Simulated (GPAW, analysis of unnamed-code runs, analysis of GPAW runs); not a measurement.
# Charge-transition level of the bond-centred H in GaP (PBEsol) (GPAW), part 2 of 4

Aim: the charge-transition level of the bond-centred H in GaP, to be set beside the measurement. Set-up: PBEsol, plane waves 500 eV, 32-site cell, PBEsol lattice, k: the single point 1/4 1/4 1/4 then 2x2x2 shifted, dielectric constants 9.1 and 11.1 (handbook). The model is a cell of 32 host atoms with 1 H put in. The level is the Fermi energy at which two charge states have equal formation energy, after a correction for the images of the charge. A local or semilocal functional is the cheapest first rung.

GPAW 26.7.0; PBEsol, plane waves 500 eV, 32-site cell, PBEsol lattice, k: the single point 1/4 1/4 1/4 then 2x2x2 shifted, dielectric constants 9.1 and 11.1 (handbook).

So far: The structure; Relaxation, charge +1.

## Step 2: Relaxation, charge +1 (continued)

Level of this step: GPAW plane-wave PAW DFT, PBEsol; relaxation of all atoms of a defect supercell (GPAW).

Relaxation path (22 of 26):

| step | energy less that of the first step (eV) |
| --- | --- |
| 0 | 0.0000 |
| 1 | -0.3921 |
| 2 | -0.6990 |
| 4 | -0.8084 |
| 5 | -0.8622 |
| 6 | -0.8662 |
| 7 | -0.8720 |
| 8 | -0.8736 |
| 10 | -0.8762 |
| 11 | -0.8776 |
| 12 | -0.8783 |
| 13 | -0.8786 |
| 14 | -0.8789 |
| 15 | -0.8791 |
| 17 | -0.8793 |
| 18 | -0.8794 |
| 19 | -0.8795 |
| 20 | -0.8796 |
| 21 | -0.8797 |
| 23 | -0.8799 |
| 24 | -0.8800 |
| 25 | -0.8801 |

The atoms that moved most (Å):

| atom | dx | dy | dz | length |
| --- | --- | --- | --- | --- |
| H33 | 0.138 | 0.053 | -0.076 | 0.166 |
| Ga7 | -0.055 | -0.100 | 0.089 | 0.145 |
| Ga16 | -0.015 | 0.088 | -0.103 | 0.137 |
| Ga9 | 0.081 | 0.081 | 0.025 | 0.117 |
| Ga12 | 0.046 | -0.060 | -0.074 | 0.106 |
| P23 | -0.046 | 0.027 | 0.060 | 0.080 |
| P22 | -0.056 | -0.042 | -0.036 | 0.079 |
| P19 | 0.054 | -0.042 | 0.030 | 0.074 |

Final coordinates:

```xyz
33
Lattice="-5.4810 5.4810 -5.4810 5.4810 5.4810 5.4810 5.4810 -5.4810 -5.4810" Properties=species:S:1:pos:R:3 pbc="T T T"
Ga   -0.0272   -0.0281    0.0003
Ga    5.4513   -2.7396   -2.7127
Ga    5.4879   -0.0289   -0.0239
Ga    5.4822    2.7638    2.7635
Ga    2.7254   -2.7229   -5.4991
Ga    2.7620   -0.0283   -2.7481
Ga    2.4205    2.3965    0.3339
Ga    2.7642    5.4857    2.7614
Ga    0.0660    0.0784   -5.4428
Ga   -0.0130    2.7655   -2.7400
Ga   -0.0110    5.4808   -0.0260
Ga    5.5305    2.6935   -2.7993
Ga   -2.7411    2.7338   -5.4779
Ga   -2.7438    5.4533   -2.7140
Ga    2.7478    2.7431   -5.4715
Ga    2.7102    5.5787   -2.8349
P     4.1208   -4.0620   -4.1596
P     4.0976   -1.3828   -1.3585
P     4.1539    1.3199    1.4146
P     4.1004    4.1022    4.1213
P     1.3652   -1.3721   -4.1094
P     1.3334    1.3231   -1.4059
P     1.3339    4.1408    1.4132
P     6.8509    1.3628   -1.3687
P    -1.3712    1.3790   -4.1001
P    -1.3764    4.1070   -1.3662
P     4.1085    1.3545   -4.1179
P     4.3099    4.3424   -1.5878
P    -4.0968    4.1143   -4.1257
P     1.3984    1.3997   -6.8596
P     1.3731    4.1096   -4.1117
P     1.3696    6.8571   -1.3713
H     3.3631    3.6432   -0.7729
```

Neighbours of H33 at the end:

| atom | distance (Å) |
| --- | --- |
| P28 | 1.432 |
| Ga7 | 1.915 |
| Ga16 | 2.902 |
| Ga9 | 3.016 |
| P23 | 3.024 |
| Ga12 | 3.115 |
| P22 | 3.147 |
| P19 | 3.288 |

First to last step the energy falls by 0.880 eV; the largest move, 0.17 Å, is that of H33.

## Step 3: Single point, charge +1

The relaxed structure is kept, and the final numbers are taken at the final level and k-points.

This step: GPAW plane-wave PAW DFT, PBEsol; single point of a defect supercell.

The input, run.py:

```python
import numpy as np
from ase.io import read, write
from ase.parallel import parprint, world
from gpaw import GPAW, PW
from gpaw import setup_paths

setup_paths.insert(0, '.')
atoms = read('POSCAR')
calc = GPAW(mode=PW(500),
            xc='PBEsol',
            kpts={'size': (2, 2, 2), 'gamma': False},
            charge=1,
            occupations={'name': 'fermi-dirac', 'width': 0.01},
            nbands=72,
            convergence={'density': 1e-05, 'bands': 69},
            maxiter=150,
            symmetry={'point_group': False},
            txt='gpaw.txt')
atoms.calc = calc
energy = atoms.get_potential_energy()
forces = atoms.get_forces()
parprint(f'Energy: {energy:.6f} eV, largest force {np.linalg.norm(forces, axis=1).max():.4f} eV/A')
calc.write('gs.gpw')
write('final.xyz', atoms)
for s in range(calc.get_number_of_spins()):
    parprint('Levels (eV), spin', s, calc.get_eigenvalues(kpt=0, spin=s)[-16:].round(3))
field = calc.get_electrostatic_potential()
if world.rank == 0:
    np.save('potential.npy', field)
field = calc.get_pseudo_density()
if world.rank == 0:
    np.save('density.npy', field)
```

The input, POSCAR:

```
Ga P  H 
 1.0000000000000000
    -5.4810105820480155    5.4810105820480164   -5.4810105820480164
     5.4810105820480164    5.4810105820480164    5.4810105820480164
     5.4810105820480164   -5.4810105820480182   -5.4810105820480173
 Ga  P   H  
  16  16   1
Direct
 -0.0025939021257441 -0.0050406361356954 -0.0025098263895086
 -0.0024531196936636  0.2473758469726162  0.7447587573302440
[... 4 atom lines left out ...]
  0.1881565214228527  0.4394282092591844  0.1903446388914232
[... 1 atom line left out ...]
  0.5036643851850559  0.0131692009930456  0.5025342943181840
[... 1 atom line left out ...]
  0.5023521436025352  0.4989805746695128  0.0013735651276897
  0.5010708862696263  0.7502281976006550  0.7598783887849664
[... 3 atom lines left out ...]
  0.7675196146817338  0.7561487015869608  0.5058477763354386
[... 2 atom lines left out ...]
 -0.0086378021518635  0.4993440003499018  0.2498936545545243
[... 2 atom lines left out ...]
  0.2489513009643092  0.2423389856882353  0.2498912471517648
  0.2488221824396493  0.4994265845728701 -0.0072281086502112
[... 4 atom lines left out ...]
  0.5409834610996236  0.7893010367776920  0.5380141336815548
[... 2 atom lines left out ...]
  0.7499791002892076  0.5001589002544248  0.5003434656707569
  0.7506225591819077  0.7504676808091527  0.2500328195841445
  0.4028494876897242  0.6391387404858894  0.3772945251689869
```

The run is started by

```console
> gpaw-setup -f PBEsol Ga H P
> OMP_NUM_THREADS=1 mpirun -n 4 gpaw python run.py > stdout
```

Log:

```text
__  _  _
 | _ |_)|_||  |
 |__||  | ||/\| - 26.7.0

Input parameters:
  mode=PW(ecut=500.0),
  charge=1,
  convergence={'density': 1e-05, 'bands': 69},
  kpts=MonkhorstPack(size=(2, 2, 2), gamma=False),
  maxiter=150,
  nbands=72,
  occupations=Occupations(name='fermi-dirac', width=0.01),
  symmetry=Symmetry(point_group=False),
  xc=XC(name='PBEsol')

Diagonalizing LCAO Hamiltonian
Converting LCAO to pw mode

                                P
                              Ga

                                   Ga
                       Ga P
                           P   P
                           Ga H
                   P             P
                Ga  Ga        Ga Ga
                     Ga P          Ga P
            P             P  P
                           Ga
                 P             P
               Ga     P     Ga  Ga
                    Ga
                        P  P
                         Ga

Atoms  # Å, Bohr magnetons
|    | symbol |         x |         y |         z |    initial magnetic moments |
|----|--------|-----------|-----------|-----------|-----------------------------|
|  0 |     Ga | -0.027167 | -0.028089 |  0.000346 | ( 0.0000,  0.0000,  0.0000) |
|  1 |     Ga |  5.451346 | -2.739607 | -2.712715 | ( 0.0000,  0.0000,  0.0000) |
|  2 |     Ga |  5.487871 | -0.028944 | -0.023921 | ( 0.0000,  0.0000,  0.0000) |
|  3 |     Ga |  5.482180 |  2.763827 |  2.763512 | ( 0.0000,  0.0000,  0.0000) |
|  4 |     Ga |  2.725418 | -2.722853 | -5.499148 | ( 0.0000,  0.0000,  0.0000) |
|  5 |     Ga |  2.761974 | -0.028324 | -2.748124 | ( 0.0000,  0.0000,  0.0000) |
|  6 |     Ga |  2.420504 |  2.396518 |  0.333942 | ( 0.0000,  0.0000,  0.0000) |
|  7 |     Ga |  2.764228 |  5.485720 |  2.761420 | ( 0.0000,  0.0000,  0.0000) |
|  8 |     Ga |  0.065986 |  0.078375 | -5.442805 | ( 0.0000,  0.0000,  0.0000) |
|  9 |     Ga | -0.013018 |  2.765548 | -2.740035 | ( 0.0000,  0.0000,  0.0000) |
| 10 |     Ga | -0.010951 |  5.480787 | -0.026008 | ( 0.0000,  0.0000,  0.0000) |
| 11 |     Ga |  5.530535 |  2.693482 | -2.799268 | ( 0.0000,  0.0000,  0.0000) |
| 12 |     Ga | -2.741097 |  2.733808 | -5.477861 | ( 0.0000,  0.0000,  0.0000) |
| 13 |     Ga | -2.743775 |  5.453270 | -2.713993 | ( 0.0000,  0.0000,  0.0000) |
| 14 |     Ga |  2.747813 |  2.743067 | -5.471548 | ( 0.0000,  0.0000,  0.0000) |
| 15 |     Ga |  2.710233 |  5.578685 | -2.834881 | ( 0.0000,  0.0000,  0.0000) |
| 16 |      P |  4.120847 | -4.062030 | -4.159580 | ( 0.0000,  0.0000,  0.0000) |
| 17 |      P |  4.097603 | -1.382830 | -1.358460 | ( 0.0000,  0.0000,  0.0000) |
| 18 |      P |  4.153923 |  1.319896 |  1.414584 | ( 0.0000,  0.0000,  0.0000) |
| 19 |      P |  4.100398 |  4.102212 |  4.121303 | ( 0.0000,  0.0000,  0.0000) |
| 20 |      P |  1.365230 | -1.372078 | -4.109359 | ( 0.0000,  0.0000,  0.0000) |
| 21 |      P |  1.333414 |  1.323111 | -1.405899 | ( 0.0000,  0.0000,  0.0000) |
| 22 |      P |  1.333948 |  4.140777 |  1.413183 | ( 0.0000,  0.0000,  0.0000) |
| 23 |      P |  6.850858 |  1.362794 | -1.368677 | ( 0.0000,  0.0000,  0.0000) |
| 24 |      P | -1.371235 |  1.378954 | -4.100062 | ( 0.0000,  0.0000,  0.0000) |
| 25 |      P | -1.376432 |  4.107004 | -1.366190 | ( 0.0000,  0.0000,  0.0000) |
| 26 |      P |  4.108537 |  1.354547 | -4.117917 | ( 0.0000,  0.0000,  0.0000) |
| 27 |      P |  4.309892 |  4.342442 | -1.587830 | ( 0.0000,  0.0000,  0.0000) |
| 28 |      P | -4.096829 |  4.114295 | -4.125748 | ( 0.0000,  0.0000,  0.0000) |
| 29 |      P |  1.398359 |  1.399723 | -6.859639 | ( 0.0000,  0.0000,  0.0000) |
| 30 |      P |  1.373121 |  4.109632 | -4.111655 | ( 0.0000,  0.0000,  0.0000) |
| 31 |      P |  1.369584 |  6.857059 | -1.371281 | ( 0.0000,  0.0000,  0.0000) |
| 32 |      H |  3.363059 |  3.643193 | -0.772851 | ( 0.0000,  0.0000,  0.0000) |

Unit cell  # Å
| periodic |         x |         y |         z |  lengths |     angles |
|----------|-----------|-----------|-----------|----------|------------|
|      yes | -5.481011 |  5.481011 | -5.481011 | 9.493389 | 109.471221 |
|      yes |  5.481011 |  5.481011 |  5.481011 | 9.493389 | 109.471221 |
|      yes |  5.481011 | -5.481011 | -5.481011 | 9.493389 | 109.471221 |

Number of symmetries: 1
Symmetry operations  # r_c * U_cc + t_c -> r_c
|   | kind |            matrix            |
|---|------|------------------------------|
| 0 |  E   |  1, 0, 0,  0, 1, 0,  0, 0, 1 |

BZ-sampling:
  Number of BZ points: 8
  Number of IBZ points: 4

  Monkhorst-Pack size: [2, 2, 2]
  Monkhorst-Pack shift: [0, 0, 0]

K-points  # in reciprocal-cell coordinates
|   |                                coordinates |     weight |
|---|--------------------------------------------|------------|
| 0 | (  0.25000000,  -0.25000000,  -0.25000000) | 0.25000000 |
| 1 | (  0.25000000,  -0.25000000,   0.25000000) | 0.25000000 |
| 2 | (  0.25000000,   0.25000000,  -0.25000000) | 0.25000000 |
| 3 | (  0.25000000,   0.25000000,   0.25000000) | 0.25000000 |

Plane wave coefficients: 16776
Cutoff: 500.0 eV

Spin-components: 1 (collinear spins)
Bands:           72
Projectors:      163
Spin-degeneracy: 2
Datatype:        complex128

Density:
  Valence electrons: 129.0
  Components: 1
  Grid points: [49 49 49]
[...]
type: gauss
      rc: 0.30  # [Å]
      lmax: 2
    cutoffs:
      filter: 1.69  # [Å]
      core: 1.81  # [Å]
    projectors
    | kind |    occ | energy [eV] | rcut [Å] |
    |------|--------|-------------|----------|
    |   3s |  2.000 |     -13.916 |    0.953 |
    |   3p |  3.000 |      -5.479 |    0.953 |
    |    s |        |      13.296 |    0.953 |
    |    p |        |      21.732 |    0.953 |
    |    d |        |       0.000 |    0.953 |

    Using partial waves for P as LCAO basis

  H:
    name:    Hydrogen
    Z:       1.0
    valence: 1
    core:    0
    charge:  0.0  # [|e|]
    compensation charges:
      type: gauss
      rc: 0.15  # [Å]
      lmax: 2
    cutoffs:
      filter: 0.85  # [Å]
      core: 0.53  # [Å]
    projectors
    | kind |    occ | energy [eV] | rcut [Å] |
    |------|--------|-------------|----------|
    |   1s |  1.000 |      -6.334 |    0.476 |
    |    s |        |      20.878 |    0.476 |
    |    p |        |       0.000 |    0.476 |

    Using partial waves for H as LCAO basis

Reference energy: -994113.478596  # eV

eigensolver:
  PPCG
  Converge bands: 69
  niter=2

density mixing:
  MSR1-Mixer
  Pratt-step length: 0.05
  Maximum mixing coefficient: 0.75
  Old densities: 10
  SVD Regularization: 0.005
  Good broyden scale: 1.0
  Trust region scale: 1.0
  Backstep threshold: 4.0
  History deletion threshold: 6.0
  Fourier metric: weight=20.0, sigma=0.015

occupation numbers:
  Fermi-Dirac:
    width: 0.0100  # eV

poisson solver:
  ecut: 4000.0  # eV
  uniform background charge: 1.0  # electrons

xc functional:
  name: PBEsol with 2 nearest neighbor stencil

convergence criteria:
- Maximum integral of absolute [dens]ity change: 1e-05 electrons / valence electron
- Maximum [total energy] change in last 3 cyles: 0.0005 eV / valence electron
- Maximum integral of absolute [eigenst]ate change: 4e-08 eV^2 / valence electron
maximum number of iterations: 150

SCF iterations
|iter     | |      energy | eigst |  dens |
|---------|-|-------------|-------|-------|
|iter:   1| | -168.043213 | -0.05 |       |
|iter:   2| | -167.593673 | -1.55 | -0.83 |
|iter:   3| | -165.216422 | -1.56 | -0.87 |
|iter:   4| | -164.851214 | -1.66 | -1.30 |
|iter:   5| | -164.783007 | -2.13 | -1.81 |
|iter:   6| | -164.780285 | -2.63 | -2.18 |
|iter:   7| | -164.780975c| -2.87 | -2.59 |
|iter:   8| | -164.780956c| -3.06 | -3.12 |
|iter:   9| | -164.780930c| -3.22 | -3.53 |
|iter:  10| | -164.780932c| -3.38 | -4.05 |
|iter:  11| | -164.780932c| -3.54 | -4.49 |
|iter:  12| | -164.780932c| -3.73 | -4.98 |
|iter:  13| | -164.780932c| -3.86 | -5.30c|
|iter:  14| | -164.780932c| -4.11 | -5.66c|
|iter:  15| | -164.780932c| -4.29 | -6.17c|
|iter:  16| | -164.780932c| -4.47 | -6.70c|
|iter:  17| | -164.780932c| -4.64 | -6.98c|
|iter:  18| | -164.780932c| -4.79 | -7.49c|
|iter:  19| | -164.780932c| -4.92 | -7.90c|
|iter:  20| | -164.780932c| -5.05 | -8.33c|
|iter:  21| | -164.780932c| -5.16 | -8.64c|
|iter:  22| | -164.780932c| -5.26 | -9.11c|
|iter:  23| | -164.780932c| -5.34 | -9.45c|
|iter:  24| | -164.780932c| -5.43 | -9.81c|
|iter:  25| | -164.780932c| -5.50 |-10.38c|
|iter:  26| | -164.780932c| -5.58 |-10.70c|
|iter:  27| | -164.780932c| -5.66 |-11.17c|
|iter:  28| | -164.780932c| -5.72 |-11.54c|
|iter:  29| | -164.780932c| -5.82 |-12.01c|
|iter:  30| | -164.780932c| -5.89 |-12.42c|
|iter:  31| | -164.780932c| -5.97 |-12.78c|
|iter:  32| | -164.780932c| -6.08 |-13.22c|
|iter:  33| | -164.780932c| -6.16 |-13.71c|
|iter:  34| | -164.780932c| -6.29 |-14.10c|
[...]
|iter:  43| | -164.780932c| -7.18 |-15.39c|
|iter:  44| | -164.780932c| -7.20 |-15.39c|
|iter:  45| | -164.780932c| -7.29 |-15.38c|
|iter:  46| | -164.780932c| -7.31 |-15.38c|
|iter:  47| | -164.780932c| -7.37 |-15.40c|
|iter:  48| | -164.780932c| -7.40c|-15.37c|

Converged in 48 steps
Energy contributions relative to reference atoms: (reference = -994113.478596)

Energy contributions:
  Kinetic:         337.432122
  Coulomb:        -310.940314
  Zero:              0.163346
  External:          0.000000
  Xc:             -191.436086
  Entropy:          -0.000000
  Spinorbit:         0.000000
  ----------------------------
  Free energy:    -164.780932
  Extrapolated:   -164.780932

dipole moment: (-52.915182, 3.521859, -113.610490)  # |e|*Ang

Fermi level: 5.105
Eigenvalues  # (at kpt = [0.250, -0.250, -0.250])
| band index |      eig [eV] | occ [0-2] |
|------------|---------------|-----------|
|          0 |        -7.509 |     2.000 |
|        ... |               |           |
|         56 |         3.414 |     2.000 |
|         57 |         3.471 |     2.000 |
|         58 |         3.495 |     2.000 |
|         59 |         3.533 |     2.000 |
|         60 |         3.551 |     2.000 |
|         61 |         3.668 |     2.000 |
|         62 |         4.015 |     2.000 |
|         63 |         4.041 |     2.000 |
|         64 |         6.123 |     0.000 |
|         65 |         6.647 |     0.000 |
|         66 |         6.986 |     0.000 |
|         67 |         7.167 |     0.000 |
|         68 |         7.280 |     0.000 |
|         69 |         7.294 |     0.000 |
|         70 |         7.367 |     0.000 |
|         71 |         7.530 |     0.000 |

Gap: 2.017 eV
Transition (v -> c):
  (s=0, k=3, n=63, [0.25, 0.25, 0.25]) -> (s=0, k=2, n=64, [0.25, 0.25, -0.25])
Direct/indirect transitions are different
Direct gap: 2.062 eV
Transition at: (s=0, k=2, n=63, [0.25, 0.25, -0.25])

Forces  # eV/Ang
|        x |        y |        z |
|----------|----------|----------|
|  0.00296 |  0.00708 |  0.00785 |  # Ga   0
|  0.00994 | -0.01050 | -0.00358 |  # Ga   1
| -0.00204 |  0.01361 |  0.00668 |  # Ga   2
|  0.00124 | -0.00244 | -0.01384 |  # Ga   3
| -0.01678 |  0.00479 | -0.00534 |  # Ga   4
| -0.00432 |  0.01673 |  0.00852 |  # Ga   5
|  0.04014 |  0.04474 | -0.04427 |  # Ga   6
| -0.00539 | -0.00885 | -0.01718 |  # Ga   7
| -0.01586 | -0.01899 |  0.00784 |  # Ga   8
|  0.00688 | -0.00401 |  0.00354 |  # Ga   9
[...]
| -0.00209 |  0.02078 | -0.00450 |  # P   28
| -0.00568 |  0.00162 | -0.02195 |  # P   29
|  0.00259 | -0.00091 | -0.00098 |  # P   30
|  0.00647 | -0.00258 |  0.00981 |  # P   31
| -0.08507 | -0.10122 |  0.09543 |  # H   32

# Writing to gs.gpw (mode='')
```

(Part 2 of 4 ends here.)

[Logs are printed without paths, hosts, clocks, repeated set-up lines and the standing remarks that a program may print on its own settings, such as how far it seeks lower states.]

[Hosts, paths, dates, database ids (printed as entryN), source tags and the programs' standing remarks are cut or masked in the printed files.]

[For some hosts the program warned that the k-mesh of the response run may be too coarse for force constants and the static dielectric constant; such warnings are not shown here.]
